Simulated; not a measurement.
Level of theory: DFT PBE, scalar-relativistic, plane waves, PAW. Settings of the last relaxation (6-atom cell): 420 eV, 12×12×6 k points, Gaussian smearing of 0.10 eV, no spin polarisation.

Energies over the elements count from the elements' standard structures at the same level (N₂ as a molecule), with no fitted energy shifts.

Question: Give a relaxed trial structure of a trigonal metal with formula TiAl2N3, with a formation energy near −1.27 eV/atom and about 11 Å³ per atom, in a cell of 6 atoms. Its symmetry should be P3m1 (No. 156).

Answer: TiAl2N3, space group P3m1 (No. 156). Ti has 4 N at 1.97–2.03 Å; Al on its first site is surrounded by 4 N at 1.91–1.93 Å; Al on its second site is surrounded by 4 N at 1.91–1.93 Å; N on its first site is surrounded by 3 Al at 1.91 Å and 1 Ti at 2.03 Å; 2 more sites not described.

```
Ti Al N
1.0
     3.15048    0.00000    0.00000
    -1.57524    2.72840    0.00000
     0.00000    0.00000    7.82710
Ti Al N
1 2 3
Cartesian
  1.5752 0.9095 2.5823
  0.0000 0.0000 7.8033
  0.0000 1.8189 5.2787
  1.5752 0.9095 0.5521
  0.0000 1.8189 3.3444
  0.0000 0.0000 5.8774
```

| Quantity | Value |
| --- | --- |
| Volume per atom | 11.21 Å³ |
| Density | 3.55 g/cm³ |
| Energy over the elements | −1.27 eV/atom |
| Gap on the 12×12×6 mesh of the 6-atom cell | 0 eV (a metal) |

It was reached by relaxing an invented guess, and it needn't be the stable form of this composition. Other answers may fit too; this one was computed.

A later test with randomly moved atoms came back to the same energy, though modes that don't fit the test's cell weren't probed.

Wall time of the runs with 6 atoms in the input, where recorded: PBE single point, 19 s; PBE cell relaxation (2 runs), 1.9 to 2.1 min each. They ran on one thread of Intel Xeon Platinum 8259CL (Skylake/Cascade Lake). Launch command: `dft run input.yaml --threads 1 --pin off --max-ram 2560MiB --backend cpu --events-out ev --progress --plain --runs-dir out`. This isn't a like-for-like benchmark. The hosts were shared, so the times are rough. The program was a development build.
